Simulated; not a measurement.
Two states of Cu2SO5

```
Cu S O
1.0
     4.81545    3.21783   -0.01182
     4.82085   -3.22585    0.00389
    -0.60743   -3.20528   -6.58651
Cu S O
4 2 10
Direct
  0.50833 0.99244 0.00621
  0.02713 0.47098 0.00337
  0.87775 0.08176 0.79101
  0.13623 0.92342 0.21546
  0.28359 0.59943 0.68214
  0.72188 0.38537 0.30280
  0.47451 0.70186 0.78576
  0.53774 0.28670 0.23288
  0.85828 0.29536 0.52880
  0.16993 0.69333 0.46521
  0.14706 0.14811 0.99627
  0.89806 0.83845 0.03566
  0.42346 0.29954 0.75902
  0.93762 0.33817 0.24183
  0.57593 0.70945 0.25214
  0.07101 0.66291 0.75821
```

Single point with PBE, with U_eff = 2.08 eV on Cu d (all-electron-ortho-atomic projectors). Cutoff 420 eV, PAW datasets, 4×4×3 (shifted by 0, 0, 0.5 steps) k mesh, fermi-dirac filling (width 0.1 eV).

State A: Cu1 down, Cu2 up, Cu3 up, Cu4 up (collinear spin). State B: Cu1 up, Cu2 up, Cu3 down, Cu4 down (collinear spin).

**Question.** Compare the two self-consistent states.

**Answer.** State A is lower by 1.2 meV an atom at zero smearing. So small a gap isn't resolved on this mesh where a state is a metal.

```tsv
state	free energy (meV/atom)	largest moment in a small sphere (μB)	net moment (μB/cell)	gap on mesh (eV)	pressure (GPa)	largest force (eV/Å)
A	0.0	0.58	1.97	0.47	4.0	8.26
B	0.8	0.56	0.01	0.21	3.9	8.37
```

Origin: a strained cell with displaced atoms, so it need not be a known compound. Caveats: an odd or shifted mesh can miss the band edges, so this level's true gap may be smaller; atoms or cell far from equilibrium; the k mesh is coarse if the cell is a metal; the gap is not wide against the smearing.

Of two timed runs behind this (inputs of 16 atoms), the shorter took 96 s of wall time and the longer 1.7 min, on 2 threads (processor not recorded). The program was a development build.
